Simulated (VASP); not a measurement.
# BaZrO3 (Pm-3m) in VASP: further runs, part 2 of 2

VASP 6.6.1.

## (5) Electrostatic potential, HSE06

This run uses another cell than the first one, of 15.19 Å³/atom, 1.025 times its volume.

POSCAR

```
BaZrO3                                  
1.0
    4.2349530860      0.0000000000     -0.0000000000
   -0.0000000000      4.2349530860     -0.0000000000
   -0.0000000000      0.0000000000      4.2349530860
  Ba              Zr              O             
     1     1     3
Direct
     0.0000000000000000    0.0000000000000000    0.0000000000000000
     0.5000000000000000    0.5000000000000000    0.5000000000000000
     0.5000000000000000    0.5000000000000000    0.0000000000000000
     0.0000000000000000    0.5000000000000000    0.5000000000000000
     0.5000000000000000    0.0000000000000000    0.5000000000000000
```

INCAR.step1

```
SYSTEM = BaZrO3
PREC = Accurate
ENCUT = 520
EDIFF = 1E-5
ISMEAR = 0
SIGMA = 0.02
LREAL = .FALSE.
LASPH = .TRUE.
NELM = 60
ALGO = Normal
ISIF = 2
LWAVE = .TRUE.
GGA = PE
```

INCAR.step2

```
SYSTEM = BaZrO3
PREC = Accurate
ENCUT = 520
EDIFF = 1E-6
ISMEAR = 0
SIGMA = 0.02
LREAL = .FALSE.
LASPH = .TRUE.
NELM = 60
ALGO = Normal
ISIF = 2
LWAVE = .FALSE.
LCHARG = .TRUE.
GGA = PE
LHFCALC = .TRUE.
HFSCREEN = 0.2
PRECFOCK = Fast
LVHAR = .TRUE.
ISTART = 1
```

KPOINTS

```
Automatic mesh
0
G
  6 6 6
  0 0 0
```

Potentials or basis: VASP PAW PBE potentials, release 64 (Ba_sv, Zr_sv, O).

Run with:

```console
cat potpaw_PBE.64/Ba_sv/POTCAR potpaw_PBE.64/Zr_sv/POTCAR potpaw_PBE.64/O/POTCAR > POTCAR
cp INCAR.step1 INCAR
mpirun -np 1 vasp_std > vasp.out
cp INCAR.step2 INCAR
mpirun -np 1 vasp_std > vasp.out
```

OUTCAR:

```text
SYSTEM = BaZrO3
   PREC = Accurate
   ENCUT = 520
   EDIFF = 1E-6
   ISMEAR = 0
   LREAL = .FALSE.
   LASPH = .TRUE.
   NELM = 60
   ISIF = 2
   GGA = PE
   LHFCALC = .TRUE.
   HFSCREEN = 0.2
   PRECFOCK = Fast
   ISTART = 1

 ion  position               nearest neighbor table
   1  0.000  0.000  0.000-   3 2.99   4 2.99   5 2.99   4 2.99   5 2.99   3 2.99   4 2.99   4 2.99
                             3 2.99   5 2.99   5 2.99   3 2.99   2 3.67   2 3.67   2 3.67   2 3.67
   2  0.500  0.500  0.500-   3 2.12   4 2.12   5 2.12   3 2.12   5 2.12   4 2.12   1 3.67   1 3.67
                             1 3.67   1 3.67   1 3.67   1 3.67   1 3.67   1 3.67
   3  0.500  0.500  0.000-   2 2.12   2 2.12   1 2.99   1 2.99   1 2.99   1 2.99
   4  0.000  0.500  0.500-   2 2.12   2 2.12   1 2.99   1 2.99   1 2.99   1 2.99
   5  0.500  0.000  0.500-   2 2.12   2 2.12   1 2.99   1 2.99   1 2.99   1 2.99

  LATTYP: Found a simple cubic cell.
 ALAT       =     4.2349530860

  Lattice vectors:

 A1 = (   4.2349530860,   0.0000000000,   0.0000000000)
 A2 = (   0.0000000000,   4.2349530860,   0.0000000000)
 A3 = (   0.0000000000,   0.0000000000,   4.2349530860)

Analysis of symmetry for initial positions (statically):
=====================================================================
 Subroutine PRICEL returns:
 Original cell was already a primitive cell.

 Routine SETGRP: Setting up the symmetry group for a
 simple cubic supercell.

 Subroutine GETGRP returns: Found 48 space group operations
 (whereof 48 operations were pure point group operations)
 out of a pool of 48 trial point group operations.

The static configuration has the point symmetry O_h .

Analysis of symmetry for dynamics (positions and initial velocities):
=====================================================================
 Subroutine PRICEL returns:
 Original cell was already a primitive cell.

 Routine SETGRP: Setting up the symmetry group for a
 simple cubic supercell.

 Subroutine GETGRP returns: Found 48 space group operations
 (whereof 48 operations were pure point group operations)
 out of a pool of 48 trial point group operations.

The dynamic configuration has the point symmetry O_h .

 Subroutine INISYM returns: Found 48 space group operations
 (whereof 48 operations are pure point group operations),
 and found     1 'primitive' translations

----------------------------------------------------------------------------------------

                                     Primitive cell

  volume of cell :      75.9532

  direct lattice vectors                    reciprocal lattice vectors
     4.234953086  0.000000000  0.000000000     0.236130125  0.000000000  0.000000000
     0.000000000  4.234953086  0.000000000     0.000000000  0.236130125  0.000000000
     0.000000000  0.000000000  4.234953086     0.000000000  0.000000000  0.236130125

  length of vectors
     4.234953086  4.234953086  4.234953086     0.236130125  0.236130125  0.236130125

  position of ions in fractional coordinates (direct lattice)
     0.000000000  0.000000000  0.000000000
     0.500000000  0.500000000  0.500000000
     0.500000000  0.500000000  0.000000000
     0.000000000  0.500000000  0.500000000
     0.500000000  0.000000000  0.500000000

  ion indices of the primitive-cell ions
   primitive index   ion index
                 1           1
                 2           2
[... 54 lines left out ...]
   total plane-waves  NPLWV =  32768
   dimension x,y,z NGX =    32 NGY =   32 NGZ =   32
   dimension x,y,z NGXF=    64 NGYF=   64 NGZF=   64
   ions per type =               1   1   3
   NGX,Y,Z   is equivalent  to a cutoff of  12.56, 12.56, 12.56 a.u.
   NGXF,Y,Z  is equivalent  to a cutoff of  25.12, 25.12, 25.12 a.u.
 SYSTEM =  BaZrO3
   PREC   = accura    normal or accurate (medium, high low for compatibility)
   ISTART =      1    job   : 0-new  1-cont  2-samecut
   ICHARG =      0    charge: 1-file 2-atom 10-const
   ISPIN  =      1    spin polarized calculation?
   LNONCOLLINEAR =      F non collinear calculations
   LSORBIT =      F    spin-orbit coupling
   LASPH  =      T    aspherical Exc in radial PAW
   ENCUT  =  520.0 eV  38.22 Ry    6.18 a.u.   7.87  7.87  7.87*2*pi/ulx,y,z
   NELM   =     60;   NELMIN=  2; NELMDL=  0     # of ELM steps
   EDIFF  = 0.1E-05   stopping-criterion for ELM
   LREAL  =      F    real-space projection
   EDIFFG = 0.1E-04   stopping-criterion for IOM
   NSW    =      0    number of steps for IOM
   IBRION =     -1    ionic relax: 0-MD 1-quasi-New 2-CG
   NFREE  =      0    steps in history (QN), initial steepest desc. (CG)
   ISIF   =      2    stress and relaxation
   ISYM   =      3    0-nonsym 1-usesym 2-fastsym
   POTIM  = 0.5000    time-step for ionic-motion
   TEBEG  =    0.0;   TEEND  =   0.0 temperature during run
   PSTRESS=    0.0 pullay stress
   NELECT =      40.0000    total number of electrons
   NUPDOWN=      -1.0000    fix difference up-down
   EMIN   =  10.00;   EMAX   =-10.00  energy-range for DOS
   EFERMI =   0.00;   METHOD = LEGACY
   ISMEAR =     0;   SIGMA  =   0.02  broadening in eV -4-tet -1-fermi 0-gaus
   EFERMI_NEDOS =   21; number of points for ismear=-14 and -15
   IALGO  =     38    algorithm
   IMIX   =      1    mixing-type and parameters
     AMIX     =   0.40;   BMIX     =  1.00
     AMIX_MAG =   1.60;   BMIX_MAG =  1.00
  volume/ion in A,a.u.               =      15.19       102.51
  Fermi-wavevector in a.u.,A,eV,Ry     =   1.322045  2.498303 23.780302  1.747803
  Thomas-Fermi vector in A             =   2.451755
   LORBIT       =      0    0 simple, 1 ext, 2 COOP (PROOUT), +10 PAW based schemes
   GGA     = PE    functional components
   LHFCALC =     T    Hartree Fock is set to
   PRECFOCK=fast      Normal, Fast or Accurate (Low or Medium for compatibility)
   ENCUT4O =  -1.0   cutoff for four orbital integrals eV
   NKREDX  =     1    reduce k-point grid by
   NKREDY  =     1    reduce k-point grid by
   NKREDZ  =     1    reduce k-point grid by
   AEXX    =    0.2500 exact exchange contribution
   HFSCREEN=    0.2000 screening length (either q_TF or 0.3 A-1)
   HFSCREENC=   0.2000 screening length for correlation (either q_TF or 0.3 A-1)
   ENCUTFOCK=  -1.0 apply spherical cutoff to Coloumb kernel
   IVDW    =     0    specifies the selected vdW correction
   LEPSILON=     F    determine dielectric tensor
   LRPA    =     F    only Hartree local field effects (RPA)
 non-spin polarized calculation
 Gauss-broadening in eV      SIGMA  =   0.02
  energy-cutoff  :      520.00
  volume of cell :       75.95
 maximum number of plane-waves:      2103
 NGX is ok and might be reduce to    32
  NGX = 18; NGY = 18; NGZ = 18

 number of electron      39.9999984 magnetization

 Free energy of the ion-electron system (eV)
  ---------------------------------------------------
  ext. energy  EPLUGINS =         0.00000000
  ---------------------------------------------------
  free energy    TOTEN  =       -49.89658749 eV

  energy without entropy =      -49.89658749  energy(sigma->0) =      -49.89658749

 E-fermi :   2.6225     XC(G=0):  -8.7285

 val. band max:        2.5267262568   @ k =   0.5000   0.5000   0.5000
 cond. band min:       7.1422077401   @ k =   0.0000   0.0000   0.0000
 fundamental gap:      4.6154814832
 Fermi energy:         2.6225105469

 k-point     1 :       0.0000    0.0000    0.0000
  band No.  band energies     occupation
      1     -47.5779      2.00000
      2     -24.3165      2.00000
      3     -24.3165      2.00000
      4     -24.3165      2.00000
      5     -24.2539      2.00000
      6     -15.3864      2.00000
[... 529 lines left out ...]
     23       9.9546      0.00000
     24      11.1128      0.00000

------------------------ aborting loop because EDIFF is reached ----------------------------------------

  FORCE on cell =-STRESS in cart. coord.  units (eV):
  Direction    XX          YY          ZZ          XY          YZ          ZX
  --------------------------------------------------------------------------------------
  -------------------------------------------------------------------------------------
  Total       -1.8082449     -1.8082449     -1.8082449     -0.0000000      0.0000000     -0.0000000
  in kB      -38.1436298    -38.1436298    -38.1436298     -0.0000000      0.0000000     -0.0000000
  external PRESSURE =     -38.1436298 kB  Pullay stress =       0.0000000 kB

 VOLUME and BASIS-vectors are now :
 -----------------------------------------------------------------------------
  energy-cutoff  :      520.00
  volume of cell :       75.95
      direct lattice vectors                 reciprocal lattice vectors
     4.234953086  0.000000000  0.000000000     0.236130125  0.000000000  0.000000000
     0.000000000  4.234953086  0.000000000     0.000000000  0.236130125  0.000000000
     0.000000000  0.000000000  4.234953086     0.000000000  0.000000000  0.236130125

 POSITION                                       TOTAL-FORCE (eV/Angst)
 -----------------------------------------------------------------------------------
      0.00000      0.00000      0.00000         0.000000      0.000000      0.000000
      2.11748      2.11748      2.11748         0.000000      0.000000      0.000000
      2.11748      2.11748      0.00000         0.000000      0.000000      0.000000
      0.00000      2.11748      2.11748         0.000000      0.000000      0.000000
      2.11748      0.00000      2.11748         0.000000      0.000000      0.000000
 -----------------------------------------------------------------------------------
    total drift:                               -0.000000     -0.000000     -0.000000

  FREE ENERGIE OF THE ION-ELECTRON SYSTEM (eV)
  ---------------------------------------------------
  free  energy   TOTEN  =       -49.8965874917 eV

  energy  without entropy=      -49.8965874917  energy(sigma->0) =      -49.89658749
```

It took 80 min on 1 thread of Intel Xeon 6975P-C (Granite Rapids), shared host; peak memory 0.34 GiB.

Results:

* Free energy: -49.8966 eV
* Pressure: -3.8 GPa
* Band gap on the k mesh: 4.62 eV, indirect (least direct gap 4.93 eV)

Caveat: the PAW data sets were made with another functional, which shifts forces and pressure a little; spin-orbit coupling is left out, which moves the levels of the heavy elements.

## (6) Electrostatic potential, r2SCAN

This run uses another cell than the first one, of 15.19 Å³/atom, 1.025 times its volume.

INCAR

```
SYSTEM = BaZrO3
PREC = Accurate
ENCUT = 520
EDIFF = 1E-6
ISMEAR = 0
SIGMA = 0.02
LREAL = .FALSE.
LASPH = .TRUE.
NELM = 60
ALGO = Normal
ISIF = 2
LWAVE = .FALSE.
LCHARG = .TRUE.
METAGGA = R2SCAN
LMIXTAU = .TRUE.
LVHAR = .TRUE.
```

KPOINTS is that of step 5.

POSCAR is that of step 5.

Potentials or basis: VASP PAW PBE potentials, release 64 (Ba_sv, Zr_sv, O).

Run with:

```console
cat potpaw_PBE.64/Ba_sv/POTCAR potpaw_PBE.64/Zr_sv/POTCAR potpaw_PBE.64/O/POTCAR > POTCAR
mpirun -np 1 vasp_std > vasp.out
```

It took 89 s on 1 thread of Intel Xeon 6975P-C (Granite Rapids), shared host; peak memory 0.2 GiB.

The run converged. Its results:

| Item | Value |
| --- | --- |
| Free energy | -85.1002 eV |
| Pressure | -2.4 GPa |
| Band gap on the k mesh | 3.62 eV, indirect (least direct gap 3.90 eV) |

Levels at points of the mesh, in eV from the valence-band top:
```
           k point  band 16  band 17  band 18  band 19  band 20  band 21  band 22  band 23  band 24
(0.00, 0.00, 0.00)    -0.97    -0.97    -0.28    -0.28    -0.28     3.62     3.62     3.62     5.12
(0.50, 0.00, 0.00)    -1.68    -1.68    -1.61    -0.52    -0.52     4.04     6.01     6.01     6.85
(0.50, 0.50, 0.00)    -2.29    -0.95    -0.95    -0.90    -0.07     5.99     5.99     6.80     6.94
(0.50, 0.50, 0.50)    -2.54    -2.54     0.00     0.00     0.00     6.50     6.50     6.50     7.27
```

Caveat: the PAW data sets were made with another functional, which shifts forces and pressure a little; spin-orbit coupling is left out, which moves the levels of the heavy elements. A k mesh can miss the band edges.

## (7) Summary

```tsv
task	level	spin	cell	cutoff (eV)	grid for exact exchange (PRECFOCK)	screening parameter	gap on the mesh (eV)	pressure (GPa)
relaxation of cell and atoms	PBE	off	relaxed	600	-	-	3.12	0.0
electrostatic potential	PBE	off	Pm-3m, 15.19 Å³/atom	520	-	-	3.12	0.1
electrostatic potential	PBE	non-collinear, zero start, SOC	Pm-3m, 15.19 Å³/atom	520	-	-	-	0.1
electrostatic potential	HSE06	off	Pm-3m, 15.19 Å³/atom	520	Fast	0.2 1/A	4.62	-3.8
electrostatic potential	r2SCAN	off	Pm-3m, 15.19 Å³/atom	520	-	-	3.62	-2.4
```

Alike in all rows: potentials or basis VASP PAW PBE potentials, release 64 (Ba_sv, Zr_sv, O); k mesh 6 × 6 × 6; smearing gaussian 0.02 eV.

On the cell as given the gap runs from 3.12 eV (PBE) to 4.62 eV (HSE06). The pressure there spans -3.8 GPa (HSE06) to 0.1 GPa (PBE); a positive pressure means that this level wants a larger cell, a negative one a smaller.

Caveats: spin-orbit coupling is left out, which moves the levels of the heavy elements (some runs); the PAW data sets were made with another functional, which shifts forces and pressure a little (some runs).

Absolute energies hang on the potentials; compare differences alone.
